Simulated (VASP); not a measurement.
# Settings for MgO: self-consistent run

MgO, P1 (no. 1), 72 atoms in the cell. PBE; PAW potentials Mg, O (PBE set). VASP 6.6.1.

Wanted: energy within 2 meV/atom; forces within 0.01 eV/Å.

What the run is for: forces in a large cell; Cell repeated: 3 × 3 × 2.

POSCAR:
```
MgO
1.0
    9.9233609595      0.0000000000      0.0000000000
   -4.9616804799      8.5938826818      0.0000000000
    0.0000000000      0.0000000000      9.9657633400
Mg O
36 36
Direct
    0.2232560000      0.1121510000      0.2458430000
    0.2241680000      0.1088230000      0.7486070000
    0.2200540000      0.4442040000      0.2512470000
    0.2252210000      0.4486180000      0.7518190000
    0.2287710000      0.7806240000      0.2498270000
    0.2247220000      0.7840310000      0.7513970000
    0.5571870000      0.1094390000      0.2512840000
    0.5570080000      0.1112980000      0.7511040000
    0.5571090000      0.4445210000      0.2519780000
    0.5535020000      0.4411610000      0.7476950000
    0.5579150000      0.7809360000      0.2463160000
    0.5547700000      0.7745240000      0.7519160000
    0.8879330000      0.1085590000      0.2487490000
    0.8904470000      0.1134460000      0.7494580000
    0.8891750000      0.4465880000      0.2494930000
[... 44 lines left out ...]
    0.1101530000      0.8872490000      0.7042400000
    0.4463380000      0.2198470000      0.1952590000
    0.4434960000      0.2254350000      0.7021280000
    0.4435320000      0.5534440000      0.2028840000
    0.4405290000      0.5553660000      0.7035300000
    0.4438740000      0.8856710000      0.2053250000
    0.4515450000      0.8953190000      0.7019010000
    0.7812420000      0.2223550000      0.1974890000
    0.7810670000      0.2250420000      0.7014500000
    0.7765500000      0.5508890000      0.2071720000
    0.7838460000      0.5596640000      0.6965670000
    0.7805300000      0.8868600000      0.2065110000
    0.7724510000      0.8895000000      0.7018520000
```

The series start from Plane-wave cutoff (eV): 460; Projection operators (LREAL): False; Precision mode (PREC): Normal; Parallel layout: defaults; Program: vasp_std; Electronic algorithm: ALGO=Normal; Bands a block (NSIM): NSIM=4. Each series keeps the choices made before it, and each single choice may use up half of a tolerance.

## Plane-wave cutoff (eV)

| Plane-wave cutoff (eV) | Energy less reference (meV/atom) | Forces, largest deviation (eV/Å) | SCF iterations |
|---|---|---|---|
| 360 | -23.5 | 0.016 | 17 |
| 400 | -7.1 | 0.019 | 17 |
| 460 | 1.7 | 0.006 | 17 |
| 520 | 4.0 | 0.003 | 17 |
| 640 | 1.7 | 0.002 | 18 |
| 800 (reference) | 0.0 | 0.000 | 17 |

Chosen: 800; the next looser run is off by more than half of the tolerance, so convergence isn't shown beyond this value.

## Projection operators (LREAL)

| Projection operators (LREAL) | Energy less reference (meV/atom) | Forces, largest deviation (eV/Å) | SCF iterations |
|---|---|---|---|
| False | 0.0 | 0.000 | 17 |
| Auto, ROPT -0.0001 | -0.1 | 0.004 | 17 |
| Auto, ROPT -0.00025 | -0.2 | 0.018 | 17 |
| Auto, ROPT -0.0005 | -0.1 | 0.026 | 17 |
| Auto, ROPT -0.001 | -1.3 | 0.042 | 17 |
| Auto, ROPT -0.002 | -3.5 | 0.190 | 17 |

Chosen: Auto, ROPT -0.0001; it ran faster than the first row here, though the host's load varied.

## Precision mode (PREC)

| Precision mode (PREC) | Energy less reference (meV/atom) | Forces, largest deviation (eV/Å) | SCF iterations |
|---|---|---|---|
| SingleN | -0.2 | 0.018 | 17 |
| Normal | 0.0 | 0.004 | 17 |
| Accurate (reference) | 0.0 | 0.000 | 17 |

Chosen: Normal, the loosest value from which every tighter one stays within half of the tolerance.

## Parallel layout

| Parallel layout | Energy less reference (meV/atom) | Forces, largest deviation (eV/Å) | SCF iterations |
|---|---|---|---|
| defaults | 0.0 | 0.000 | 17 |
| NCORE=2 | 0.0 | 0.000 | 17 |
| NCORE=4 | 0.0 | 0.000 | 17 |
| NCORE=8 | 0.0 | 0.000 | 17 |
| NPAR=2 | 0.0 | 0.000 | 17 |

Chosen: defaults.

## Program

| Program | Energy less reference (meV/atom) | Forces, largest deviation (eV/Å) | SCF iterations |
|---|---|---|---|
| vasp_std | 0.0 | 0.000 | 17 |
| vasp_gam | 0.0 | 0.000 | 17 |

Chosen: vasp_gam; it ran faster than the first row here, though the host's load varied.

## Electronic algorithm

| Electronic algorithm | Energy less reference (meV/atom) | Forces, largest deviation (eV/Å) | SCF iterations | Time (s) |
|---|---|---|---|---|
| ALGO=Normal | 0.0 | 0.000 | 17 | 19 |
| ALGO=Fast | 0.0 | 0.000 | 17 | 18 |
| ALGO=VeryFast | 0.0 | 0.000 | 23 | 19 |
| ALGO=All ISEARCH=1 | 0.0 | 0.000 | 18 | 24 |

Chosen: ALGO=Normal.

## Bands a block (NSIM)

| Bands a block (NSIM) | Energy less reference (meV/atom) | Forces, largest deviation (eV/Å) | SCF iterations | Time (s) |
|---|---|---|---|---|
| NSIM=4 | 0.0 | 0.000 | 17 | 19 |
| NSIM=1 | 0.0 | 0.000 | 17 | 18 |
| NSIM=2 | 0.0 | 0.000 | 17 | 18 |
| NSIM=8 | 0.0 | 0.000 | 17 | 20 |
| NSIM=16 | 0.0 | 0.000 | 17 | 20 |

Chosen: NSIM=4.

## All choices together

| Input | Energy less reference (meV/atom) | Forces, largest deviation (eV/Å) |
|---|---|---|
| the program's defaults (naive) | -7.2 | 0.019 |
| chosen settings | -0.1 | 0.004 |
| reference settings throughout | 0.0 | 0.000 |

The chosen settings stay within the tolerance of the reference run, but the reference itself isn't shown to be converged in: Plane-wave cutoff (eV).

## The input

INCAR:
```
GGA      = PE             # functional
ISMEAR   = 0              # smearing method
SIGMA    = 0.03           # smearing width, eV
LWAVE    = F              # write WAVECAR
LCHARG   = F              # write CHGCAR
ISIF     = 2              # what is computed and relaxed
ISYM     = 0            
PREC     = Normal         # precision mode
LASPH    = T              # aspherical terms in the spheres
LREAL    = Auto         
ALGO     = Normal         # electronic algorithm
EDIFF    = 1E-6           # SCF threshold, eV
NELM     = 120            # most SCF steps
GGA_COMPAT= F            
ENCUT    = 800            # plane-wave cutoff, eV
EFERMI   = MIDGAP       
ROPT     = -0.0001 -0.0001
NSIM     = 4             
```

KPOINTS:
```
k-points
0
Gamma
  1 1 1
```

Commands:
```
cat potpaw_PBE.64/Mg/POTCAR potpaw_PBE.64/O/POTCAR > POTCAR
mpirun -np 8 vasp_gam > vasp.out
```

Limits: Only the k mesh 1 × 1 × 1 was run, so its error is untested.

The chosen input took VASP 6.6.1 19 s on 8 cores (AMD EPYC 9R45 (Zen 5)), a shared host.

## An input that fails: Gamma-only program on a mesh of k points

VASP's message: You are using the Gamma-point-only version with more than one k-point or some other non-Gamma k-point.

k mesh: 1 × 1 × 1 becomes 2 × 2 × 2.

Changes against the starting input:
```
- NELM = 120
+ NELM = 74
- vasp_std
+ vasp_gam
(KPOINTS)
-k-points
+Automatic mesh
-  1 1 1
+  2 2 2
+  0 0 0
```
